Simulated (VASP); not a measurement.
Runs of VASP 6.6.1 on TlGa. It takes space group Fm-3m (No. 225, cubic). Conventional cell: a = 6.050 Å, b = 6.050 Å, c = 6.050 Å, α = 90.00°, β = 90.00°, γ = 90.00°. Tl (site symmetry m-3m) is surrounded by 6 Ga at 3.02 Å. Around Ga (site symmetry m-3m) lie 6 Tl at 3.02 Å. The cell was built by a generator and needn't be a form met in nature.

```tsv
task	level	cell	k mesh	cutoff (eV)	smearing	optimiser	gap on the mesh (eV)	pressure (GPa)	relaxed volume (Å³/atom)
relaxation of cell and atoms	TPSS	relaxed	8 × 8 × 8	600	methfessel-paxton 0.1 eV	-	none	0.0	(a)
relaxation of cell and atoms	r2SCAN	relaxed	8 × 8 × 8	600	methfessel-paxton 0.1 eV	-	none	0.0	25.45
single point	r2SCAN	as given	8 × 8 × 8	520	fermi-dirac 0.05 eV	-	none	-2.5	-
relaxation of the atoms	r2SCAN	atoms relaxed from: atoms moved at random, drawn with an rms of 0.15 Å	6 × 6 × 6	520	methfessel-paxton 0.1 eV	LBFGS	none	-2.5	-
relaxation of cell and atoms	r2SCAN+D3(BJ)	relaxed	8 × 8 × 8	600	methfessel-paxton 0.1 eV	-	none	0.0	24.88
```

Alike in all rows: potentials or basis VASP PAW PBE potentials, release 64 (Tl_d, Ga_d); no spin polarisation.

Task: Fill in the values left out.

Result: (a) 25.65.

Caveats: the PAW data sets were made with another functional, which shifts forces and pressure a little; pairwise dispersion overbinds metals, which lowers pressure and volume (some runs).

A k mesh can miss the band edges, and the runs leave out spin-orbit coupling on Ga, Tl.

A gap of «none» marks a metal or a gap under the smearing width.

Wall time of the runs with 2 atoms in the input: r2SCAN single point, 63 s; r2SCAN+D3(BJ) cell relaxation, 4.3 min; TPSS cell relaxation, 4.6 min; r2SCAN cell relaxation, 4.7 min; r2SCAN relaxation, 15 min. They ran on one MPI rank of Intel Xeon Platinum 8375C (Ice Lake). This isn't a like-for-like benchmark. The hosts were shared, so the times are rough.
